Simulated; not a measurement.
**InSb: a single-point run**

The task is a single-point run on InSb. The structure is shown as the input types it. The cell is built on a prototype (rocksalt) and needn't be the phase found in nature.

Program: an electronic-structure code. Level of theory: density functional or hybrid calculation with the settings of its input, plane waves (as first typed). These are calculated values, not measurements.

### Step 1. Starting point

It takes space group Fm-3m (No. 225, cubic). Conventional cell: a = 6.084 Å, b = 6.084 Å, c = 6.084 Å, α = 90.00°, β = 90.00°, γ = 90.00°. In (site symmetry m-3m) has 6 Sb at 3.04 Å as nearest neighbours. Around Sb (site symmetry m-3m) lie 6 In at 3.04 Å.

Structure file:

```cif
data_structure
_symmetry_space_group_name_H-M 'P 1'
_symmetry_Int_Tables_number 1
_cell_length_a 4.3023
_cell_length_b 4.3023
_cell_length_c 4.3023
_cell_angle_alpha 60.000
_cell_angle_beta 60.000
_cell_angle_gamma 60.000
_cell_volume 56.31
loop_
_atom_site_label
_atom_site_type_symbol
_atom_site_fract_x
_atom_site_fract_y
_atom_site_fract_z
_atom_site_occupancy
In1 In 0.00000 0.00000 0.00000 1
Sb1 Sb 0.50000 0.50000 0.50000 1
```

### Step 2. Input and run

input.yaml reads:

```yaml
crystal:
  lattice:
    - [0.0, 3.0422106271, 3.0422106271]
    - [3.0422106271, 0.0, 3.0422106271]
    - [3.0422106271, 3.0422106271, 0.0]
  atoms:
    - { symbol: In, position: [0.0, 0.0, 0.0] }
    - { symbol: Sb, position: [0.5, 0.5, 0.5] }
kpoints:
  mp_grid: { grid: [6, 6, 6] }
hamiltonian:
  xc: pbe
scf:
  occupations: { method: fermi_dirac, width: 0.02 }
  n_extra_bands: 4
  max_iter: 79
output:
  forces: true
  stress: true
  eigenvalues: true
basis:
  ecutwfc: 120
```

Started as:

```
dft run input.yaml --threads 4 --pin off --max-ram 3686MiB --backend cpu --events-out ev --progress --plain --runs-dir out
```

What happens when this is run?

The program finished normally, with warnings (cutoff below recommended). Its log warns: «basis.ecutwfc = 120 eV is below the records' recommended 420 eV ...»

Look at the input: basis.ecutwfc is 120. With so few plane waves the basis is incomplete by a wide margin. The potentials' recommended cutoff is 420 eV.

The test: delete basis.ecutwfc (the default then holds).

Cost: of two timed runs behind this (inputs of 2 atoms), the shorter needed 2.1 s of wall time and the longer 2.9 s, on 4 threads (processor not recorded). Among them: PBE single point, 2.9 s. The program was a development build.
